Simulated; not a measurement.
A relaxation of cell and atoms of Ba₃PbO built on the antiperovskite prototype with a plane-wave code, at the level LDA. The starting cell comes from a relaxation with PBE.

```yaml
crystal:
  lattice:
    - [5.5144668591, 0.0, 0.0]
    - [0.0, 5.5144668591, 0.0]
    - [0.0, 0.0, 5.5144668591]
  atoms:
    - { symbol: Pb, position: [0.0, 0.0, 0.0] }
    - { symbol: O, position: [0.5, 0.5, 0.5] }
    - { symbol: Ba, position: [0.5, 0.5, 0.0] }
    - { symbol: Ba, position: [0.5, 0.0, 0.5] }
    - { symbol: Ba, position: [0.0, 0.5, 0.5] }
kpoints:
  mp_grid: { grid: [4, 4, 4] }
hamiltonian:
  xc: lda
scf:
  occupations: { method: fermi_dirac, width: 0.02 }
relax:
  f_tol: 0.005
  cell: {}
output:
  write_density: true
  write_potential: true
  elf: true
  volumetric_format: npy
```

The output follows, shortened, with numbered blanks.
```
Functional definition: SPW92
Crystal: 5 atoms, lattice volume = 167.691 Å³
Basis set: ecut = 420 eV, 3239 PW (Γ)
Bands: 30, of which v1, the nominal top of the filled ones, is band 25 counted from 1 (24 counted from 0)
Symmetry: 48 space group operations
Space group: Pm-3m (ITA 221)
k-points: 10 of 64
preconditioner: auto → Resta (q_TF=auto, 2.230 Å⁻¹)  ε∞=3.4  [σ=0.020 eV  ℏωp=19.0 eV]
relax step 1: F+E_penalty+E_count = -29501.15093816 eV  P = -3.401 GPa  Ω = 167.691 Å³
--- Relaxed structure (5 steps of the walk, 5 accepted, 2 SCFs on fresh bases) ---
[1]
```

Question: Give the withheld lines. They hold the relaxed structure.

Answer:
```
[1]
  F+E_penalty+E_count = -29501.32489042 eV
  cell:  # Å, volume = 152.5319 Å³
    - [5.343022, 0.000000, 0.000000]
    - [0.000000, 5.343022, 0.000000]
    - [0.000000, 0.000000, 5.343022]
  atoms:
    - { symbol: Pb, position: [0.000000, 0.000000, 0.000000] }
    - { symbol: O, position: [0.500000, 0.500000, 0.500000] }
    - { symbol: Ba, position: [0.500000, 0.500000, 0.000000] }
    - { symbol: Ba, position: [0.500000, 0.000000, 0.500000] }
    - { symbol: Ba, position: [0.000000, 0.500000, 0.500000] }
```
Only the leading digits can be foreseen; the rest is this run's record.

In 5 steps the volume changed by -9.0 %; between the first SCF and the last, each on a basis chosen for its cell, the energy fell by 34.8 meV an atom. Final cell: it is cubic, Pm-3m (No. 221); conventional cell a = 5.343 Å, 30.51 Å³ an atom. Pb is surrounded by 12 Ba at 3.78 Å; O is surrounded by 6 Ba at 2.67 Å; Ba is surrounded by 2 O at 2.67 Å and 4 Pb at 3.78 Å.

Command: `dft run input.yaml --threads 2 --pin off --max-ram 20275MiB --backend cpu --events-out ev --progress --plain --runs-dir out`. Wall time 9 s on 2 threads of AMD EPYC 7R13 Processor (Zen 3), with other jobs on the host, load about 2.3 per core; peak host memory 0.65 GiB.

The cell comes from a prototype generator: it can be a known phase or a hypothetical one. Spin polarisation is off.
